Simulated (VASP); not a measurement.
Input and output of a VASP r²SCAN single-point calculation on AlAs (strained zincblende)

INCAR

```
SIGMA = 0.01
PREC = Accurate
IBRION = -1
ENCUT = 520
EDIFF = 1E-7
LREAL = .FALSE.
ISIF = 2
ISMEAR = 0
NSW = 0
METAGGA = R2SCAN
NELM = 120
ALGO = Normal
LWAVE = .FALSE.
NBANDS = 11
LASPH = .TRUE.
LCHARG = .FALSE.
```

KPOINTS

```
KPOINTS created by Atomic Simulation Environment
0
Gamma
8 8 8
0 0 0
```

KPOINTS_OPT

```
special points
6
Reciprocal
0.0000000000 0.0000000000 0.0000000000 1
-0.5000000000 -0.5000000000 0.0000000000 1
-0.3750000000 -0.3750000000 0.2500000000 1
-0.3750000000 0.0000000000 0.3750000000 1
0.0000000000 0.0000000000 0.5000000000 1
-0.5000000000 -0.2500000000 0.2500000000 1
```

POSCAR

```
Al As
 1.0000000000000000
     0.0000000000000000    2.8957031304999998    2.7837825604000002
     2.8957031304999998    0.0000000000000000    2.7837825604000002
     2.8957031304999998    2.8957031304999998    0.0000000000000000
 Al  As
   1   1
Cartesian
  0.0000000000000000  0.0000000000000000  0.0000000000000000
  1.4478515652499997  1.4478515652499997  1.3918912801999999
```

VASP ran with the recommended PBE PAW datasets (8 valence electrons in the cell).

Command

```
mpirun -np 1 vasp_std
```

From OUTCAR

```
k-points           NKPTS =     59   k-points in BZ     NKDIM =     59   number of bands    NBANDS=     11

   NELECT =       8.0000    total number of electrons

   dimension x,y,z NGX =    30 NGY =   30 NGZ =   30
   dimension x,y,z NGXF=    60 NGYF=   60 NGZF=   60

  energy-cutoff  :      520.00
  volume of cell :       46.68
      direct lattice vectors                 reciprocal lattice vectors
     0.000000000  2.895703130  2.783782560    -0.172669634  0.172669634  0.179611729
     2.895703130  0.000000000  2.783782560     0.172669634 -0.172669634  0.179611729
     2.895703130  2.895703130  0.000000000     0.172669634  0.172669634 -0.179611729

 k-points in reciprocal lattice and weights: KPOINTS created by Atomic Simulation Env
   0.00000000  0.00000000  0.00000000       0.002
   0.12500000 -0.00000000  0.00000000       0.016
   0.25000000 -0.00000000  0.00000000       0.016
   0.37500000 -0.00000000  0.00000000       0.016
   0.50000000 -0.00000000  0.00000000       0.008
   0.12500000  0.12500000  0.00000000       0.004
   0.25000000  0.12500000  0.00000000       0.016
   0.37500000  0.12500000  0.00000000       0.016
   ...

 E-fermi :   3.6028

 k-point     1 :       0.0000    0.0000    0.0000
  band No.  band energies     occupation
      1      -8.7305      2.00000
      2       3.3627      2.00000
      3       3.3627      2.00000
      4       3.5500      2.00000
      5       5.8710      0.00000
      6       8.0381      0.00000
      7       8.1107      0.00000
      8       8.1107      0.00000
      9      12.5314      0.00000
     10      12.9905      0.00000
     11      13.2158      0.00000

 k-point     2 :       0.1250   -0.0000    0.0000
  band No.  band energies     occupation
      1      -8.5760      2.00000
      2       2.0385      2.00000
      3       3.1850      2.00000
      4       3.3488      2.00000
      5       6.5887      0.00000
      6       8.3009      0.00000
      7       8.3844      0.00000
      8       8.5539      0.00000
      9      12.0501      0.00000
     10      12.5457      0.00000
     11      13.7184      0.00000

 k-point     3 :       0.2500   -0.0000    0.0000
  band No.  band energies     occupation
      1      -8.1486      2.00000
      2       0.0642      2.00000
      3       2.8305      2.00000
      4       3.0627      2.00000
      5       6.4110      0.00000
      6       8.6512      0.00000
      7       8.7877      0.00000
      8      10.3111      0.00000
      9      12.1646      0.00000
     10      12.2794      0.00000
     11      13.5599      0.00000

 k-point     4 :       0.3750   -0.0000    0.0000
  band No.  band energies     occupation
      1      -7.6002      2.00000
      2      -1.5027      2.00000
      3       2.5434      2.00000
      4       2.8337      2.00000
      5       6.0560      0.00000
      6       8.4759      0.00000
      7       8.7900      0.00000
      8      11.6878      0.00000
      9      13.3344      0.00000
     10      13.6789      0.00000
     11      13.9335      0.00000

 k-point     5 :       0.5000   -0.0000    0.0000
  band No.  band energies     occupation
      1      -7.3104      2.00000
      2      -2.1421      2.00000
      3       2.4382      2.00000
      4       2.7503      2.00000
      5       5.9209      0.00000
      6       8.3486      0.00000
      7       8.7021      0.00000
      8      11.7715      0.00000
      9      15.0344      0.00000
     10      15.5697      0.00000
     11      15.8585      0.00000

 k-point     6 :       0.1250    0.1250    0.0000
  band No.  band energies     occupation
      1      -8.5145      2.00000
      2       2.1912      2.00000
      3       2.8470      2.00000
      4       2.8470      2.00000
      5       7.2104      0.00000
      6       7.4223      0.00000
      7       8.9274      0.00000
      8       8.9274      0.00000
      9      11.7240      0.00000
     10      12.8328      0.00000
     11      14.1722      0.00000

 k-point     7 :       0.2500    0.1250    0.0000
  band No.  band energies     occupation
      1      -8.1674      2.00000
      2       0.5941      2.00000
      3       2.4342      2.00000
      4       2.6189      2.00000
      5       7.0412      0.00000
      6       7.9158      0.00000
      7       9.4915      0.00000
      8       9.6334      0.00000
      9      11.7017      0.00000
     10      13.0890      0.00000
     11      14.7263      0.00000

 k-point     8 :       0.3750    0.1250    0.0000
  band No.  band energies     occupation
      1      -7.6423      2.00000
      2      -1.0271      2.00000
      3       2.1793      2.00000
      4       2.2388      2.00000
      5       6.7392      0.00000
      6       8.5387      0.00000
      7       9.3594      0.00000
      8       9.9559      0.00000
      9      13.2198      0.00000
     10      14.4040      0.00000
     11      14.6331      0.00000

 k-point     9 :       0.5000    0.1250    0.0000
  band No.  band energies     occupation
      1      -7.2378      2.00000
      2      -1.9586      2.00000
      3       1.8996      2.00000
      4       2.1673      2.00000
      5       6.5791      0.00000
      6       8.5126      0.00000
      7       9.0118      0.00000
      8      11.5196      0.00000
      9      13.4697      0.00000
     10      15.6149      0.00000
     11      15.9318      0.00000

 k-point    10 :      -0.3750    0.1250    0.0000
  band No.  band energies     occupation
      1      -7.3560      2.00000
      2      -1.7215      2.00000
      3       1.7614      2.00000
      4       2.3956      2.00000
      5       6.6948      0.00000
      6       8.5935      0.00000
      7       8.8513      0.00000
      8      11.9870      0.00000
      9      13.1632      0.00000
     10      13.9295      0.00000
     11      15.3904      0.00000

 k-point    11 :      -0.2500    0.1250    0.0000
  band No.  band energies     occupation
      1      -7.8617      2.00000
      2      -0.4955      2.00000
      3       1.9165      2.00000
      4       2.7869      2.00000
      5       7.0358      0.00000
      6       8.8145      0.00000
      7       8.8222      0.00000
      8      10.4109      0.00000
      9      11.4765      0.00000
     10      13.7301      0.00000
     11      15.1139      0.00000

 k-point    12 :      -0.1250    0.1250    0.0000
  band No.  band energies     occupation
      1      -8.3375      2.00000
      2       1.0244      2.00000
      3       2.5077      2.00000
      4       3.1489      2.00000
      5       7.1884      0.00000
      6       8.3922      0.00000
      7       8.4991      0.00000
      8       9.5174      0.00000
      9      11.2121      0.00000
     10      12.5185      0.00000
     11      14.7918      0.00000

 k-point    13 :       0.2500    0.2500    0.0000
  band No.  band energies     occupation
      1      -7.9122      2.00000
      2       0.3549      2.00000
      3       1.9582      2.00000
      4       1.9582      2.00000
      5       6.2558      0.00000
      6       7.5954      0.00000
      7      10.6898      0.00000
      8      10.6898      0.00000
      9      11.6277      0.00000
     10      13.7360      0.00000
     11      16.5847      0.00000

 k-point    14 :       0.3750    0.2500    0.0000
  band No.  band energies     occupation
      1      -7.4612      2.00000
      2      -0.7224      2.00000
      3       1.4429      2.00000
      4       1.6625      2.00000
      5       6.1923      0.00000
      6       7.4444      0.00000
      7      10.6105      0.00000
      8      11.0647      0.00000
      9      13.7560      0.00000
     10      14.9156      0.00000
     11      16.5858      0.00000

 k-point    15 :       0.5000    0.2500    0.0000
  band No.  band energies     occupation
      1      -7.0396      2.00000
      2      -1.5841      2.00000
      3       0.7975      2.00000
      4       1.6415      2.00000
      5       6.2205      0.00000
      6       8.7358      0.00000
      7      10.3267      0.00000
      8      10.6916      0.00000
      9      14.5009      0.00000
     10      15.5374      0.00000
     11      17.1660      0.00000

 k-point    16 :      -0.3750    0.2500    0.0000
  band No.  band energies     occupation
      1      -7.0085      2.00000
      2      -1.6537      2.00000
      3       0.4327      2.00000
      4       1.8987      2.00000
      5       6.4758      0.00000
      6       9.7802      0.00000
      7      10.2928      0.00000
      8      11.2110      0.00000
      9      12.5605      0.00000
     10      13.0354      0.00000
     11      17.1334      0.00000

 ...

  Total       -0.6680318     -0.6680318     -0.0108589      0.0000000      0.0000000      0.0000000
  in kB      -22.9263189    -22.9263189     -0.3726694      0.0000000      0.0000000      0.0000000
  external PRESSURE =     -15.4084357 kB  Pullay stress =       0.0000000 kB

 POSITION                                       TOTAL-FORCE (eV/Angst)
 -----------------------------------------------------------------------------------
      0.00000      0.00000      0.00000         0.000000      0.000000      0.000000
      1.44785      1.44785      1.39189        -0.000000     -0.000000      0.000000
 -----------------------------------------------------------------------------------
    total drift:                               -0.000003     -0.000003     -0.000001

  FREE ENERGIE OF THE ION-ELECTRON SYSTEM (eV)
  ---------------------------------------------------
  free  energy   TOTEN  =       -22.6819449395 eV

  energy  without entropy=      -22.6819449395  energy(sigma->0) =      -22.68194494
```

The gap between bands v and c is 1.58 eV. The least direct gap is 2.32 eV and the pressure is -1.5 GPa.

Band v is the last that the valence electrons fill when counted band by band, and c is the next.

The run took about 87 s on one core of a shared host (Intel Xeon Platinum 8488C) and held 0.19 GiB at most.
